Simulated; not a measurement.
Theory: DFT PBE, scalar-relativistic, plane waves, PAW, and for the lanthanide a 4f-in-core norm-conserving potential. Settings: cutoff 770 eV, Γ-centred meshes spaced at most about 0.3 Å⁻¹, and about 0.25 Å⁻¹ or finer for metals (2π included), Gaussian smearing. No spin polarisation.

Temperature and zero-point effects are left out.

Two relaxed structures of Er4Cl:

A.

```
CELL_PARAMETERS angstrom
5.19099 0.00000 0.00000
0.00000 5.19099 0.00000
0.00000 0.00000 5.19099
ATOMIC_POSITIONS crystal
Er 0.00000 0.00000 0.00000
Er 0.50000 0.50000 0.00000
Er 0.50000 0.00000 0.50000
Er 0.00000 0.50000 0.50000
Cl 0.50000 0.50000 0.50000
```

B.

```
CELL_PARAMETERS angstrom
5.71368 0.00000 0.00000
0.00000 5.71368 0.00000
0.00000 0.00000 5.71368
ATOMIC_POSITIONS crystal
Er 0.50000 0.00000 0.00000
Er 0.00000 0.50000 0.00000
Er 0.00000 0.00000 0.50000
Er 0.00000 0.00000 0.00000
Cl 0.50000 0.50000 0.50000
```

**Question.** Which placement of the atoms is lower in energy, and by how much?

**Answer.** A is lower, by 1.12 eV/atom. The two share one framework of sites and differ in which element sits where. A has space group Pm-3m (No. 221), 28.0 Å³/atom and no gap on its mesh; B has space group Pm-3m (No. 221), 37.3 Å³/atom and no gap. Counting Er atoms around Cl (those within 1.25 times the shortest such distance or 1.15 times the sum of covalent radii, 1.27 where that leaves under three; a plus sign parts nearer from farther groups; the shortest distance is added where it exceeds 1.18 times the sum of covalent radii), A has Cl 6 and B has Cl 12+8 from 4.0 Å. The denser one is the lower, and pressure would at first widen the difference. In A, Er on a site of symmetry m-3m has 12 Er at 3.67 Å; around Er on a site of symmetry 4/mmm lie 2 Cl at 2.60 Å and 12 Er at 3.67 Å; around Cl lie 6 Er at 2.60 Å. In B, Er on a site of symmetry 4/mmm has 2 Er at 2.86 Å, 4 Cl at 4.04 Å and 8 Er at 4.04 Å; Er on a site of symmetry m-3m is surrounded by 6 Er at 2.86 Å; Cl is surrounded by 12 Er at 4.04 Å. Both come from invented guesses.

The lanthanide is trivalent by construction, without f bands, f moments or other valences.
